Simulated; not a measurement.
Computed with DFT PBE, scalar-relativistic, plane waves, PAW. Cutoff 420 eV, Γ-centred meshes of about 0.25 Å⁻¹ or finer for metals and 0.3 Å⁻¹ for insulators (2π included), Gaussian smearing. No spin polarisation.

Temperature and zero-point effects are left out.

Two relaxed structures of SiPb2O4:

A.

```
CELL_PARAMETERS angstrom
-3.08663 3.08663 3.36993
3.08663 -3.08663 3.36993
3.08663 3.08663 -3.36993
ATOMIC_POSITIONS crystal
Si 0.00000 0.00000 0.00000
Pb 0.00000 0.50000 0.50000
Pb 0.50000 0.00000 0.50000
O 0.29495 0.29495 0.31916
O 0.70505 0.02421 0.00000
O 0.97579 0.97579 0.68084
O 0.02421 0.70505 0.00000
```

B.

```
CELL_PARAMETERS angstrom
3.06473 -4.81269 0.00000
3.06473 4.81269 0.00000
0.00000 0.00000 7.65639
ATOMIC_POSITIONS crystal
Si 0.64563 0.35437 0.75000
Si 0.35437 0.64563 0.25000
Pb 0.67615 0.32385 0.25000
Pb 0.32385 0.67615 0.75000
Pb 0.00000 0.00000 0.00000
Pb 0.00000 0.00000 0.50000
O 0.32090 0.25326 0.75000
O 0.74674 0.67910 0.75000
O 0.74091 0.25910 0.92603
O 0.74091 0.25910 0.57397
O 0.67910 0.74674 0.25000
O 0.25326 0.32090 0.25000
O 0.25910 0.74091 0.42603
O 0.25910 0.74091 0.07397
```

**Question.** Which form is favoured at zero pressure, and by what margin per atom?

**Answer.** B is lower, by 170 meV/atom. A has space group I-42m (No. 121), 18.3 Å³/atom and a gap of 1.36 eV on its mesh; B has space group Cmcm (No. 63), 16.1 Å³/atom and a gap of 1.89 eV. Counting O atoms around Pb and Si (those within 1.25 times the shortest such distance or 1.15 times the sum of covalent radii, 1.27 where that leaves under three; the shortest distance is added where it exceeds 1.18 times the sum of covalent radii; a slash parts the counts of unlike sites), A has Si 4, Pb 4 and B has Si 4, Pb 4/6 from 2.6 Å. The denser one is the lower, and pressure would at first widen the difference. In A, Si has 4 O at 1.67 Å; around Pb lie 4 O at 2.49 Å; O has 1 Si at 1.67 Å and 2 Pb at 2.49 Å. In B, Si is surrounded by 4 O at 1.63–1.69 Å; Pb on a site of symmetry m2m is surrounded by 2 O at 2.41 Å and 2 O at 2.56 Å; O on its first site is surrounded by 1 Si at 1.69 Å, 1 Pb at 2.41 Å, 3 O at 2.61–2.74 Å and 2 Pb at 2.62 Å; 2 more sites not described. Both come from trial cells of a structure search, whose lowest cell (P1, 16.2 Å³/atom) lies 26 meV/atom below the lower of the two. The part of the Crystallography Open Database at hand lists SiPb2O4 in space group No. 5, which no cell shown has.

These runs have no spin–orbit coupling, which can matter for Pb. Kohn–Sham gaps at this level usually fall short of measured ones. The missing spin–orbit coupling can work the other way here. Cells relaxed within their symmetry can be saddle points. Some candidate types were left out of the draw beforehand, so a known form may be missing.

Run times: 3 of the runs behind this (PBE cell relaxation; inputs of 7 to 14 atoms) needed 26 s to 4.2 min of wall time each, on one thread of Intel Xeon 6975P-C (Granite Rapids). Launch command: `dft run input.yaml --threads 1 --pin off --max-ram 2560MiB --backend cpu --events-out ev --progress --plain --runs-dir out`. The hosts were shared, so the times are rough. The program was a development build.
